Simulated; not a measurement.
## Notes on YbAl2Ge2

```
Yb Ge Al
1.0
     2.20155    3.67275    0.13687
    -2.01372    3.56431    0.01650
     0.20320    0.14949    7.13843
Yb Ge Al
1 2 2
Direct
  0.02725 0.99098 0.99888
  0.30008 0.31699 0.74090
  0.61152 0.70094 0.25909
  0.32816 0.31775 0.37617
  0.67659 0.67106 0.62933
```

Method: a composed functional ({exchange: r2scan, correlation: pbesol}), no spin polarisation; PAW, plane waves to 500 eV, 5×5×3 (shifted by 0, 0.5, 0.5 steps) mesh, fermi-dirac occupations (width 0.1 eV), atoms fixed.

Charges: Bader charges in e: Yb +1.45, Al +1.87, Ge -2.63 to -2.56. In the mean Al gives up most and Ge takes most.
Forces: The largest is on Ge3: 1.92 eV/Å, components (1.89, -0.31, -0.13). It makes 152° with the line to a nearest neighbour, Al4 at 2.33 Å, pointing away from it.
Electronic structure: It is a metal, with about 0.19 states/eV a cell as the mean within 0.25 eV of the Fermi level, mostly Yb f (34 %), Yb d (21 %) and Al p (17 %).
Stress: The pressure is -0.8 GPa (compression positive), so with the atoms held at these fractions the cell would first shrink; the forces are large, so a full relaxation may end otherwise. The principal stresses -6.2, -0.5, 4.2 GPa differ, so its shape would change too.

Origin: a strained cell with displaced atoms, so it need not be a known compound. Caveats: no spin polarisation, so a magnetic state may lie lower; the k mesh is coarse if the cell is a metal; atoms or cell far from equilibrium; f levels without a U or exact exchange are poorly placed.

Cost: the run behind this (5 atoms in its input) needed 2.4 min of wall time on one thread (processor not recorded). The program was a development build.
